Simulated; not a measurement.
**What DFT gives for Zr7ScO16**

```
Sc Zr O
1.0
     0.00000    5.08030    5.08030
     5.08030    0.00000    5.08030
     5.08030    5.08030    0.00000
Sc Zr O
1 7 16
Direct
  0.00000 0.00000 0.00000
  0.00000 0.00000 0.50000
  0.00000 0.50000 0.00000
  0.00000 0.50000 0.50000
  0.50000 0.00000 0.00000
  0.50000 0.00000 0.50000
  0.50000 0.50000 0.00000
  0.50000 0.50000 0.50000
  0.12673 0.12673 0.12673
  0.12673 0.12673 0.61981
  0.12673 0.61981 0.12673
  0.12500 0.62500 0.62500
  0.61981 0.12673 0.12673
  0.62500 0.12500 0.62500
  0.62500 0.62500 0.12500
  0.62500 0.62500 0.62500
  0.37500 0.37500 0.37500
  0.37500 0.37500 0.87500
  0.37500 0.87500 0.37500
  0.38019 0.87327 0.87327
  0.87500 0.37500 0.37500
  0.87327 0.38019 0.87327
  0.87327 0.87327 0.38019
  0.87327 0.87327 0.87327
```

Method: PBE, collinear spin; PAW, plane waves to 420 eV, 3×3×3 Γ-centred mesh, fermi-dirac occupations (width 0.1 eV), atoms fixed.

The state carries no moments; the state need not be the lowest.

**Question.** Describe some of the short contacts.

**Answer.** Zr–O at 2.19 Å: least valence density 0.54 e/Å³ and ELF 0.22 there. Sc–O at 2.23 Å: least valence density 0.36 e/Å³ and ELF 0.14 there. O–O at 2.52 Å: least valence density 0.21 e/Å³ and ELF 0.09 there. These are pseudo-fields; inside the PAW spheres they differ from the all-electron ones.

**Question.** How is the charge shared?

**Answer.** Bader charges in e: Zr +2.63, Sc +2.08, O -1.28. In the mean Zr gives up most and O takes most.

**Question.** Is it stable against the elements?

**Answer.** -3.25 eV an atom against the elements' usual phases (free molecules for gases, crystals otherwise, with no correction for O₂ or N₂), so it is bound against them; other compounds may still compete. Relaxing would lower it.

**Question.** What happens at the Fermi level?

**Answer.** It is a metal, with about 5.9 states/eV a cell as the mean within 0.25 eV of the Fermi level, mostly O p (96 %).

**Question.** What does the stress say?

**Answer.** The pressure is 5.1 GPa (compression positive), so with the atoms held at these fractions the cell would first expand.

**Question.** Which atom feels the largest force, and which way?

**Answer.** The largest is on O15 (and as large on other atoms): 0.31 eV/Å, components (0.18, 0.18, -0.18). It makes 109° with the line to a nearest neighbour, Zr3 at 2.20 Å.

Origin: a cell with a point defect, so it need not be a known compound. Caveats: an odd electron count with no moments left, so an order that this cell can't hold may lie lower; the k mesh is coarse if the cell is a metal.

The run behind this (24 atoms in its input) took 77 s (wall time) on 4 threads (processor not recorded). The program was a development build.
